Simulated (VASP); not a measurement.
# YN in VASP: one cell, several levels of theory

Rocksalt YN, under +4.0 % biaxial strain in the (111) plane, free along [111] is computed at one geometry. Runs: PBE, r2SCAN. The results are then set beside those of the unnamed code for the same cell.

Code: VASP 6.6.1. PAW datasets, plane waves. (Simulation; spin polarisation is off.)

## Step 1: The cell

The cell comes from an earlier relaxation with r2SCAN in another program, then strained, with the atoms relaxed again.

It is trigonal, R-3m (No. 166); a = 3.601 Å, c = 8.320 Å in the conventional setting, 15.57 Å³ an atom. Around Y lie 6 N at 2.50 Å; around N lie 6 Y at 2.50 Å.

The structure in full:

```cif
data_structure
_symmetry_space_group_name_H-M 'R-3m:H'
_symmetry_Int_Tables_number 166
_cell_length_a 3.6005
_cell_length_b 3.6005
_cell_length_c 8.3200
_cell_angle_alpha 90.000
_cell_angle_beta 90.000
_cell_angle_gamma 120.000
_cell_volume 93.41
loop_
_atom_site_label
_atom_site_type_symbol
_atom_site_symmetry_multiplicity
_atom_site_Wyckoff_symbol
_atom_site_fract_x
_atom_site_fract_y
_atom_site_fract_z
_atom_site_occupancy
Y1 Y 3 a 0.00000 0.00000 0.00000 1
N1 N 3 b 0.33333 0.66667 0.16667 1
```

## Step 2: PBE

Contents of INCAR:

```
ENCUT = 520.000000
SIGMA = 0.020000
EDIFF = 1.00e-07
GGA = PE
PREC = Accurate
IBRION = -1
ISIF = 2
ISMEAR = -1
NBANDS = 15
NELM = 120
NSW = 0
LASPH = .TRUE.
LCHARG = .TRUE.
LELF = .TRUE.
LWAVE = .FALSE.
LREAL = .FALSE.
```

Contents of KPOINTS:

```
KPOINTS created by Atomic Simulation Environment
0
Gamma
10 10 10
0 0 0
```

Contents of KPOINTS_OPT:

```
special points
7
Reciprocal
0.0000000000 0.0000000000 0.0000000000 1
0.5000000000 0.0000000000 0.5000000000 1
0.6250000000 0.2500000000 0.6250000000 1
0.3750000000 0.3750000000 0.7500000000 1
0.5000000000 0.5000000000 0.5000000000 1
0.5000000000 0.2500000000 0.7500000000 1
0.0000000000 0.5000000000 0.5000000000 1
```

Contents of POSCAR:

```
Y  N
 1.0000000000000000
    -0.0961245424000000    2.4498455259999998    2.4498455259999998
     2.4498455259999998   -0.0961245424000000    2.4498455259999998
     2.4498455259999998    2.4498455259999998   -0.0961245424000000
 Y   N
   1   1
Cartesian
  0.0000000000000000  0.0000000000000000  0.0000000000000000
  2.4017832548000002  2.4017832548000002  2.4017832548000002
```

Potentials: the recommended PBE PAW datasets, 16 valence electrons in the neutral cell.

On the command line:

```
$ mpirun -np 1 vasp_std
```

Printed to the terminal (iteration lines stand in OSZICAR):

```text
POSCAR found type information on POSCAR Y N
 POSCAR found :  2 types and       2 ions
 LDA part: xc-table for (Slater+PW92), standard interpolation
 POSCAR, INCAR and KPOINTS ok, starting setup
 FFT: planning ... GRIDC
 FFT: planning ... GRID_SOFT
 FFT: planning ... GRID
 WAVECAR not read
 entering main loop
 Start KPOINTS_OPT (optional k-point list driver)
k-point batch [1-7\7]
```

OSZICAR:

```text
N       E                     dE             d eps       ncg     rms          rms(c)
DAV:   1     0.505230073061E+02    0.50523E+02   -0.84110E+03  3488   0.106E+03
DAV:   2    -0.188857370796E+02   -0.69409E+02   -0.63625E+02  4766   0.225E+02
DAV:   3    -0.218343460448E+02   -0.29486E+01   -0.29328E+01  4494   0.393E+01
DAV:   4    -0.218798519922E+02   -0.45506E-01   -0.45497E-01  4167   0.485E+00
DAV:   5    -0.218805667096E+02   -0.71472E-03   -0.71471E-03  4343   0.520E-01    0.271E+01
DAV:   6    -0.184667207133E+02    0.34138E+01   -0.92641E+00  3865   0.240E+01    0.303E+01
DAV:   7    -0.181773115012E+02    0.28941E+00   -0.59370E-01  4329   0.659E+00    0.219E+01
DAV:   8    -0.181797642301E+02   -0.24527E-02   -0.33266E-01  4999   0.508E+00    0.100E+01
DAV:   9    -0.181378772361E+02    0.41887E-01   -0.61094E-02  4537   0.249E+00    0.168E+00
DAV:  10    -0.181381537964E+02   -0.27656E-03   -0.62198E-03  3970   0.697E-01    0.475E-01
DAV:  11    -0.181381769150E+02   -0.23119E-04   -0.43276E-04  4562   0.175E-01    0.300E-01
DAV:  12    -0.181381646508E+02    0.12264E-04   -0.36001E-05  4342   0.522E-02    0.617E-02
DAV:  13    -0.181381656893E+02   -0.10385E-05   -0.29620E-06  3838   0.159E-02    0.808E-03
DAV:  14    -0.181381657558E+02   -0.66487E-07   -0.24503E-07  4746   0.386E-03
   1 F= -.18138166E+02 E0= -.18138150E+02  d E =-.305947E-04
       N       E                     dE             ncg
DAV:   1     0.199405388040E+04   -0.47375E+04      210
DAV:   2     0.155957408484E+04   -0.43448E+03      287
DAV:   3     0.154190580563E+04   -0.17668E+02      260
DAV:   4     0.154151758378E+04   -0.38822E+00      246
DAV:   5     0.154151426360E+04   -0.33202E-02      252
DAV:   6     0.154151421372E+04   -0.49873E-04      267
DAV:   7     0.154151421300E+04   -0.72880E-06      259
DAV:   8     0.154151421298E+04   -0.13605E-07      197
```

The lines after F= are the extra pass for the points of KPOINTS_OPT, at fixed density; their E is not a total energy.

Parts of OUTCAR:

```text
k-points           NKPTS =    116   k-points in BZ     NKDIM =    116   number of bands    NBANDS=     15

   NELECT =      16.0000    total number of electrons

   dimension x,y,z NGX =    28 NGY =   28 NGZ =   28
   dimension x,y,z NGXF=    56 NGYF=   56 NGZF=   56

  energy-cutoff  :      520.00
  volume of cell :       31.14
      direct lattice vectors                 reciprocal lattice vectors
    -0.096124542  2.449845526  2.449845526    -0.192458846  0.200318749  0.200318749
     2.449845526 -0.096124542  2.449845526     0.200318749 -0.192458846  0.200318749
     2.449845526  2.449845526 -0.096124542     0.200318749  0.200318749 -0.192458846

 k-points in reciprocal lattice and weights: KPOINTS created by Atomic Simulation Env
   0.00000000  0.00000000  0.00000000       0.001
   0.10000000  0.00000000  0.00000000       0.006
   0.20000000  0.00000000  0.00000000       0.006
   0.30000000 -0.00000000 -0.00000000       0.006
   0.40000000  0.00000000 -0.00000000       0.006
   0.50000000  0.00000000 -0.00000000       0.003
   0.10000000  0.10000000 -0.00000000       0.006
   0.20000000  0.10000000 -0.00000000       0.012
[... 108 more k-points ...]

 E-fermi :   3.9935

 k-point     1 :       0.0000    0.0000    0.0000
  band No.  band energies     occupation
      1     -37.3514      2.00000
      2     -17.0405      2.00000
      3     -17.0405      2.00000
      4     -17.0283      2.00000
      5      -8.9632      2.00000
      6       3.7181      2.00000
      7       3.7181      2.00000
      8       3.9496      1.79963
      9       6.5533      0.00000
     10       6.5533      0.00000
     11       6.9350      0.00000
     12       7.7374      0.00000
     13       8.6797      0.00000
     14       8.6797      0.00000
     15      14.4375      0.00000

 k-point     2 :       0.1000    0.0000    0.0000
  band No.  band energies     occupation
      1     -37.3435      2.00000
      2     -17.1318      2.00000
      3     -17.0444      2.00000
      4     -17.0375      2.00000
      5      -8.8201      2.00000
      6       3.1139      2.00000
      7       3.3958      2.00000
      8       3.6454      2.00000
      9       6.7118      0.00000
     10       6.7908      0.00000
     11       7.2874      0.00000
     12       8.1300      0.00000
     13       9.1218      0.00000
     14       9.1250      0.00000
     15      14.9846      0.00000

 k-point     3 :       0.2000    0.0000    0.0000
  band No.  band energies     occupation
      1     -37.3226      2.00000
      2     -17.3639      2.00000
      3     -17.0572      2.00000
      4     -17.0547      2.00000
      5      -8.4494      2.00000
      6       1.9644      2.00000
      7       2.7468      2.00000
      8       3.0575      2.00000
      9       7.0449      0.00000
     10       7.3787      0.00000
     11       7.8886      0.00000
     12       9.2121      0.00000
     13      10.1874      0.00000
     14      10.2106      0.00000
     15      16.2603      0.00000

 k-point     4 :       0.3000   -0.0000   -0.0000
  band No.  band energies     occupation
      1     -37.2966      2.00000
      2     -17.6316      2.00000
      3     -17.0812      2.00000
      4     -17.0673      2.00000
      5      -7.9920      2.00000
      6       0.8921      2.00000
      7       2.1412      2.00000
      8       2.5053      2.00000
      9       7.5875      0.00000
     10       8.1757      0.00000
     11       8.7125      0.00000
     12      10.2723      0.00000
     13      11.4539      0.00000
     14      11.5145      0.00000
     15      16.8588      0.00000

 k-point     5 :       0.4000    0.0000   -0.0000
  band No.  band energies     occupation
      1     -37.2754      2.00000
      2     -17.8352      2.00000
      3     -17.1005      2.00000
      4     -17.0774      2.00000
      5      -7.6145      2.00000
      6       0.1446      2.00000
      7       1.7380      2.00000
      8       2.1364      2.00000
      9       8.3480      0.00000
     10       8.9652      0.00000
     11       9.5833      0.00000
     12      10.6191      0.00000
     13      12.5849      0.00000
     14      12.6790      0.00000
     15      16.4731      0.00000

 k-point     6 :       0.5000    0.0000   -0.0000
  band No.  band energies     occupation
      1     -37.2673      2.00000
      2     -17.9104      2.00000
      3     -17.1078      2.00000
      4     -17.0812      2.00000
      5      -7.4667      2.00000
      6      -0.1257      2.00000
      7       1.5982      2.00000
      8       2.0083      2.00000
      9       8.8649      0.00000
     10       9.3263      0.00000
     11      10.1593      0.00000
     12      10.2403      0.00000
     13      13.1164      0.00000
     14      13.2305      0.00000
     15      16.4315      0.00000

 k-point     7 :       0.1000    0.1000   -0.0000
  band No.  band energies     occupation
      1     -37.3400      2.00000
      2     -17.1286      2.00000
      3     -17.0678      2.00000
      4     -17.0557      2.00000
      5      -8.7815      2.00000
      6       2.7647      2.00000
      7       3.5207      2.00000
      8       3.7100      2.00000
      9       6.3296      0.00000
     10       7.1319      0.00000
     11       7.4103      0.00000
     12       8.0650      0.00000
     13       8.8065      0.00000
     14       9.8297      0.00000
     15      15.2277      0.00000

 k-point     8 :       0.2000    0.1000   -0.0000
  band No.  band energies     occupation
      1     -37.3228      2.00000
      2     -17.3059      2.00000
      3     -17.0807      2.00000
      4     -17.0741      2.00000
      5      -8.5172      2.00000
      6       1.9541      2.00000
      7       3.0193      2.00000
      8       3.3815      2.00000
      9       6.3001      0.00000
     10       7.6709      0.00000
     11       8.0487      0.00000
     12       8.6861      0.00000
     13       9.3635      0.00000
     14      10.9817      0.00000
     15      16.3167      0.00000

 k-point     9 :       0.3000    0.1000   -0.0000
  band No.  band energies     occupation
      1     -37.2983      2.00000
      2     -17.5543      2.00000
      3     -17.1060      2.00000
      4     -17.0854      2.00000
      5      -8.1341      2.00000
      6       1.1298      2.00000
      7       2.3296      2.00000
      8       2.8555      2.00000
      9       6.6545      0.00000
     10       8.3785      0.00000
     11       8.9188      0.00000
     12       9.7195      0.00000
     13      10.4661      0.00000
     14      12.1005      0.00000
     15      17.1615      0.00000

 k-point    10 :       0.4000    0.1000   -0.0000
  band No.  band energies     occupation
      1     -37.2758      2.00000
      2     -17.7665      2.00000
      3     -17.1265      2.00000
      4     -17.1029      2.00000
      5      -7.7739      2.00000
      6       0.4572      2.00000
      7       1.8612      2.00000
      8       2.3854      2.00000
      9       7.3147      0.00000
     10       9.0679      0.00000
     11       9.9013      0.00000
     12      10.4660      0.00000
     13      11.7244      0.00000
     14      12.8959      0.00000
     15      16.5019      0.00000

 k-point    11 :       0.5000    0.1000   -0.0000
  band No.  band energies     occupation
      1     -37.2640      2.00000
      2     -17.8719      2.00000
      3     -17.1454      2.00000
      4     -17.1086      2.00000
      5      -7.5695      2.00000
      6       0.1000      2.00000
      7       1.6890      2.00000
      8       2.1035      2.00000
      9       8.1948      0.00000
     10       9.1850      0.00000
     11      10.1849      0.00000
     12      10.8534      0.00000
     13      12.8148      0.00000
     14      13.2436      0.00000
     15      16.0148      0.00000

 k-point    12 :      -0.4000    0.1000    0.0000
  band No.  band energies     occupation
      1     -37.2675      2.00000
      2     -17.8395      2.00000
      3     -17.1586      2.00000
      4     -17.0964      2.00000
      5      -7.6027      2.00000
      6       0.1640      2.00000
      7       1.7868      2.00000
      8       2.0725      2.00000
      9       8.5175      0.00000
     10       8.9682      0.00000
     11       9.4909      0.00000
     12      10.9826      0.00000
     13      12.7518      0.00000
     14      13.1173      0.00000
     15      16.0937      0.00000

[... the tables of k-points 13 to 116 left out ...]

  Total       -1.5155413     -1.5155413     -1.5155413      0.8258666      0.8258666      0.8258666
  in kB      -77.9844410    -77.9844410    -77.9844410     42.4962016     42.4962016     42.4962016
  external PRESSURE =     -77.9844410 kB  Pullay stress =       0.0000000 kB

 POSITION                                       TOTAL-FORCE (eV/Angst)
 -----------------------------------------------------------------------------------
      0.00000      0.00000      0.00000         0.000000      0.000000     -0.000000
      2.40178      2.40178      2.40178        -0.000000     -0.000000      0.000000
 -----------------------------------------------------------------------------------
    total drift:                                0.000000      0.000000      0.000000

  FREE ENERGIE OF THE ION-ELECTRON SYSTEM (eV)
  ---------------------------------------------------
  free  energy   TOTEN  =       -18.1381657558 eV

  energy  without entropy=      -18.1381351611  energy(sigma->0) =      -18.13815046
```

Hardware: 1 MPI rank of Intel Xeon Platinum 8488C, shared host.

The levels at the points of KPOINTS_OPT are read from vasprun.xml.

Near the gap, in eV above the top of the last filled band v; c is the band after it:

```csv
point,v−1,v,c,c+1
Γ,-0.23,0.00,2.60,2.60
X,-0.71,-0.48,0.11,6.22
U,-1.80,-1.57,2.35,5.60
K,-1.80,-1.57,2.35,5.60
L,-2.48,-2.48,5.32,6.10
W,-1.80,-1.66,3.61,3.71
```

PBE gives an indirect gap of 0.11 eV, from Γ to X; the least direct gap is 0.59 eV. Pressure: -7.80 GPa; the forces vanish within 0.01 eV/Å.

The maps below are laid out on this run's own conventional cell (a, b, c = 3.601, 3.601, 8.320 Å).

Density in a lattice plane of the grid's cell (edges 3.60 and 8.32 Å, at 0.000 of the third edge), which holds Y and N.

Ten even steps from '0' (0.06 e/Å³) to '9' (4.94 e/Å³):
```
7520000025
2100000001
0000000000
0000000000
0000000000
0000000000
0000000000
1000000000
5310000013
7620000026
5310000013
1000000000
0000000000
0000000000
0000000000
0000000000
0000000000
2100000001
7520000025
9730000037
```
Columns run along the first of these edges and rows up along the second, over one cell in 10 and 20 even steps from the bottom left corner. Atoms in the plane (fractional): Y at (0.00, 0.00), N at (0.00, 0.50).

ELF in the same plane.

Values, 12 rows by 6 columns:
```
0.69 0.50 0.13 0.49 0.13 0.50
0.05 0.10 0.52 0.66 0.52 0.10
0.10 0.10 0.12 0.15 0.12 0.10
0.39 0.14 0.11 0.31 0.11 0.14
0.83 0.74 0.13 0.09 0.13 0.74
0.07 0.82 0.53 0.08 0.53 0.82
0.83 0.74 0.13 0.09 0.13 0.74
0.39 0.14 0.11 0.31 0.11 0.14
0.10 0.10 0.12 0.15 0.12 0.10
0.05 0.10 0.52 0.66 0.52 0.10
0.69 0.50 0.13 0.49 0.13 0.50
0.62 0.72 0.11 0.10 0.11 0.72
```
Columns run along the first of these edges and rows up along the second, over one cell in 6 and 12 even steps from the bottom left corner. Atoms in the plane (fractional): Y at (0.00, 0.00), N at (0.00, 0.50).

Both are smooth fields of the valence electrons: close to the nuclei they are not physical.

Outside the cores ELF peaks at 0.83 in the shell around N, 0.7 Å from N.

(Continued in part 2 of 2.)

Wall-clock times with 2 atoms in the input: PBE single point, 63 s; r2SCAN single point, 3.4 min. They ran on one MPI rank of Intel Xeon Platinum 8488C. This isn't a like-for-like benchmark. The machines were shared, so the times are rough.
